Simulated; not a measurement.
# Mn started on a Ti site in cubic perovskite SrTiO3, 40 atoms, charge 0

All numbers come from an electronic-structure code (PAW, plane waves, no spin–orbit coupling) at the single k point (¼, ¼, ¼) without its symmetry partners. The atoms were relaxed with PBEsol in a fixed cell; other functionals are single points on those atoms unless said otherwise. The valence top and gap of the host come from its small cell on a dense mesh, with the band extrema sought between the mesh points, lined up by the mean potential, PBEsol gap 1.85 eV, r²SCAN gap 2.29 eV.

Relaxed structure:

```
Sr Mn Ti O
1.0
     7.78282    0.00000    0.00000
     0.00000    7.78282    0.00000
     0.00000    0.00000    7.78282
Sr Mn Ti O
8 1 7 24
Direct
  0.00243 0.00302 0.00132
  0.00258 0.00189 0.49766
  0.00137 0.49864 0.00070
  0.00251 0.49702 0.49598
  0.49776 0.00249 0.00265
  0.49949 0.00058 0.49811
  0.49785 0.49770 0.00103
  0.49824 0.49687 0.49755
  0.25020 0.24971 0.24921
  0.25039 0.24974 0.74886
  0.25000 0.74966 0.24925
  0.25029 0.74974 0.74919
  0.74982 0.24965 0.24951
  0.75035 0.25008 0.74952
  0.75011 0.74963 0.24920
  0.75031 0.75007 0.74924
  0.25618 0.25242 0.00468
  0.24490 0.24720 0.49516
  0.23456 0.74691 0.00027
  0.26675 0.75282 0.49931
  0.74489 0.24032 0.00013
  0.75605 0.25924 0.49914
  0.76728 0.75893 0.00013
  0.73415 0.74069 0.49928
  0.00556 0.24529 0.24420
  0.00106 0.26410 0.75549
  0.00137 0.75433 0.26599
  0.00088 0.73472 0.73352
  0.49594 0.25444 0.25510
  0.49984 0.23532 0.74399
  0.50010 0.74550 0.23355
  0.50021 0.76450 0.76596
  0.25519 0.00472 0.24733
  0.23583 0.00024 0.75211
  0.24623 0.49507 0.25222
  0.26502 0.49922 0.74760
  0.74590 0.00039 0.25872
  0.76494 0.00006 0.74007
  0.75559 0.49931 0.24059
  0.73587 0.49929 0.75913
```

Chemical potentials μ are those of reference phases of the elements at zero temperature by the same functional (the usual solids, diamond for C, grey Sn, and the molecules H2, N2, O2, F2, Cl2, Br2 and S8).

```
functional  E(defect) − E(host) − Σ nμ + q·E_VBM (eV)  monopole (eV)  alignment (eV)  formation energy at E_F = VBM (eV)  moment (μB)              wall time, shared host
    PBEsol                                       5.12           0.00            0.00                                5.12          1.0  6.7 s on NVIDIA GB200 (relaxation)
```

(1) Estimate the formation energy and moment that r²SCAN gives on these atoms.

r²SCAN one-electron levels near the gap (the ten most localised at most), from the host's valence top:

```csv
level (eV),spin,filling,atoms sharing it,element of the atom with most weight
0.06,down,1.00,2.8,Mn
1.49,up,0.00,2.1,Mn
1.96,down,0.00,2.5,Mn
1.97,down,0.00,2.4,Mn
```

All elements are taken at their own reference at once; growth conditions shift these energies, within the limits that competing phases set.

The ideal cubic host may itself distort, and that gain is in these energies.

One k point and a cell of this size can leave errors of several tenths of an eV in such numbers.

Answers

(1) 4.91 eV at E_F = VBM, moment 1.0 μB.
